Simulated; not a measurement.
All cells below were computed with r2SCAN (plane-wave PAW, no spin polarisation, atoms fixed as given).

Question: Rank them by pressure, from most stretched to most compressed.
A.
SrAu2N2 (500 eV, 5×5×4 mesh on the cell that ran, as a rule the primitive one, gaussian 0.1173 eV)
```
Au Sr N
1.0
     0.03899    4.13160   -0.04393
     4.17677    0.03899    0.02049
     2.08411    2.13626   -4.78572
Au Sr N
2 1 2
Cartesian
  2.1549 4.1657 -2.4275
  4.2090 1.9865 -2.4249
  2.0762 2.2120 -4.7042
  2.0822 2.0303 -1.2845
  4.0954 4.0859 -3.4611
```
B.
BaSrBr2F2 (500 eV, 4×4×3 mesh on the cell that ran, as a rule the primitive one, fermi-dirac 0.0346 eV)
```cif
data_structure
_symmetry_space_group_name_H-M 'P 1'
_symmetry_Int_Tables_number 1
_cell_length_a 4.5014
_cell_length_b 4.5096
_cell_length_c 7.4329
_cell_angle_alpha 90.148
_cell_angle_beta 90.121
_cell_angle_gamma 90.102
_cell_volume 150.88
loop_
_atom_site_label
_atom_site_type_symbol
_atom_site_fract_x
_atom_site_fract_y
_atom_site_fract_z
_atom_site_occupancy
Ba1 Ba 0.22445 0.26003 0.18918 1
Sr1 Sr 0.76646 0.74053 0.80575 1
Br1 Br 0.23122 0.25703 0.63844 1
Br2 Br 0.74678 0.73906 0.34171 1
F1 F 0.76565 0.28417 0.01781 1
F2 F 0.23244 0.74326 0.99221 1
```
C.
AgPb2 (500 eV, 4×4×4 mesh on the cell that ran, as a rule the primitive one, fermi-dirac 0.0108 eV)
```
Ag Pb
1.0
    -0.00107   -0.00080    5.89601
     3.61390   -3.61396    2.94784
     3.61423    3.61322   -2.94915
Ag Pb
2 4
Direct
  0.25070 0.98671 0.99268
  0.76755 0.00623 0.01026
  0.65604 0.50687 0.80657
  0.15091 0.19284 0.51154
  0.34745 0.49847 0.18555
  0.86126 0.79784 0.51322
```

Answer: B (-1.5 GPa), C (1.1 GPa), A (2.5 GPa).

Origins: SrAu2N2, a cell with some sites substituted; BaSrBr2F2, a cell with a point defect; AgPb2, a known structure type with other elements, at an estimated volume. Caveats for one or more cells: many states at the Fermi level without spin polarisation, so a magnetic state may lie lower; the k mesh is coarse if the cell is a metal.

Time and hardware: 3 timed runs behind this (inputs of 5 to 6 atoms) needed 37 s to 3.3 min of wall time each, on 1 to 2 threads (processor not recorded). The program was a development build.
